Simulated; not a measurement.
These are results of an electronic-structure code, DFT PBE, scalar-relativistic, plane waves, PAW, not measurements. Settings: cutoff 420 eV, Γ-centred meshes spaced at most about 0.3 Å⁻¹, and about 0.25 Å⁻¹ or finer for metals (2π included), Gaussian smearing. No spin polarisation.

Each guess is relaxed in cell and atoms at zero pressure, on a coarse mesh first where it starts far from rest and then on a converged one. The steps can't lower the symmetry of the start, but it can rise. Energies are static (0 K, no zero-point motion).

Two unrelaxed guesses for CaZr3N2:

A.

```
Ca Zr N
1.0
     5.67255    0.00000    0.00000
    -2.83628    4.91257    0.00000
     0.00000    0.00000    3.59029
Ca Zr N
1 3 2
Direct
  0.00000 0.00000 0.00000
  0.50000 0.00000 0.00000
  0.00000 0.50000 0.00000
  0.50000 0.50000 0.00000
  0.33333 0.66667 0.00000
  0.66667 0.33333 0.00000
```

B.

```
Ca Zr N
1.0
     3.00599    1.73551    2.99505
    -3.00599    1.73551    2.99505
     0.00000   -3.47102    2.99505
Ca Zr N
1 3 2
Direct
  0.00000 0.00000 0.00000
  0.50000 0.50000 0.00000
  0.00000 0.50000 0.50000
  0.50000 0.00000 0.50000
  0.74508 0.74508 0.74508
  0.25492 0.25492 0.25492
```

Question: Where do they end, and which end is lower?

Answer: B ends lower, by 0.40 eV/atom. A: P6/mmm at 16.7 Å³/atom → P6/mmm at 23.8 Å³/atom; B: R-3m at 15.6 Å³/atom → R-3m at 20.6 Å³/atom. Counting N atoms around Ca and Zr (those within 1.25 times the shortest such distance or 1.15 times the sum of covalent radii, 1.27 where that leaves under three; the shortest distance is added where it exceeds 1.18 times the sum of covalent radii), the end of A has Ca 6 from 4.1 Å, Zr 2 and the end of B has Ca 2, Zr 2. End of A. Conventional cell: a = 7.088 Å, c = 3.288 Å. Ca has 2 Ca at 3.29 Å, 6 Zr at 3.54 Å and 6 N at 4.09 Å; around Zr lie 2 N at 2.05 Å, 2 Zr at 3.29 Å, 2 Ca at 3.54 Å and 4 Zr at 3.54 Å; N has 3 Zr at 2.05 Å, 2 N at 3.29 Å, 6 Zr at 3.87 Å, 3 Ca at 4.09 Å and 3 N at 4.09 Å. End of B. Conventional cell: a = 7.103 Å, c = 8.492 Å. Ca is surrounded by 2 N at 2.40 Å and 12 Zr at 3.50–3.55 Å; Zr is surrounded by 2 N at 2.10 Å, 4 Ca at 3.50–3.55 Å and 8 Zr at 3.50–3.55 Å; N has 3 Zr at 2.10 Å and 1 Ca at 2.40 Å.

Ends held by symmetry can be saddle points. Neither end is the lowest form computed: that has space group P6/mmm (No. 191) and lies 120 meV/atom below the better end. Some types were kept out of the candidates beforehand, so the set may lack a known form.
